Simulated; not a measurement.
## Is this Al3FeCo2 structure stable?

The structure comes from a generated guess, relaxed at this level; another structure or a mixture of phases may lie lower.

All numbers below come from an electronic-structure code, DFT PBE, scalar-relativistic, plane waves, PAW. Settings of the last relaxation (6-atom cell): 420 eV, 12×12×8 k points, Gaussian smearing of 0.10 eV, no spin polarisation.

```
Al Fe Co
1.0
     4.03911    0.00000    0.00000
    -2.01955    3.49797    0.00000
     0.00000    0.00000    4.94397
Al Fe Co
3 1 2
Direct
  0.00000 0.00000 0.00000
  0.66667 0.33333 0.33436
  0.33333 0.66667 0.66564
  0.00000 0.00000 0.50000
  0.33333 0.66667 0.16543
  0.66667 0.33333 0.83457
```

Energies over the elements count from the elements' standard structures at the same level, with no fitted energy shifts.

Q: These tests were run: energy against the elements; random kick, then relaxation without symmetry; phonons on a 2×2×2 q mesh. What do they show?

A:

```csv
test,result
energy against the elements,−0.52 eV/atom
"random kick, then relaxation without symmetry",returns
phonons on a 2×2×2 q mesh,no imaginary mode on the mesh
```

It fails none of these tests. Whether a mixture of other phases lies lower isn't tested here.

Trial moments died out on the coarse mesh, so the last step has no spin; another magnetic start might hold. The kick test ran on a coarse mesh. The run for the phonons used a 12×12×8 k mesh and Fermi–Dirac smearing of 0.15 eV.

Wall times, where recorded: PBE single point (2 runs, 6 atoms), 1.2 to 5.7 s each; PBE cell relaxation (6 atoms), 11 s; PBE phonon run, 19 min. They ran on 4 threads of Arm Neoverse V1. Launch command: `dft run input.yaml --threads 4 --pin off --max-ram 8192MiB --backend cpu --events-out ev --progress --plain --runs-dir out`. The times give a sense of scale, and aren't a controlled comparison. The hosts were shared, so the times are rough. The program was a development build.
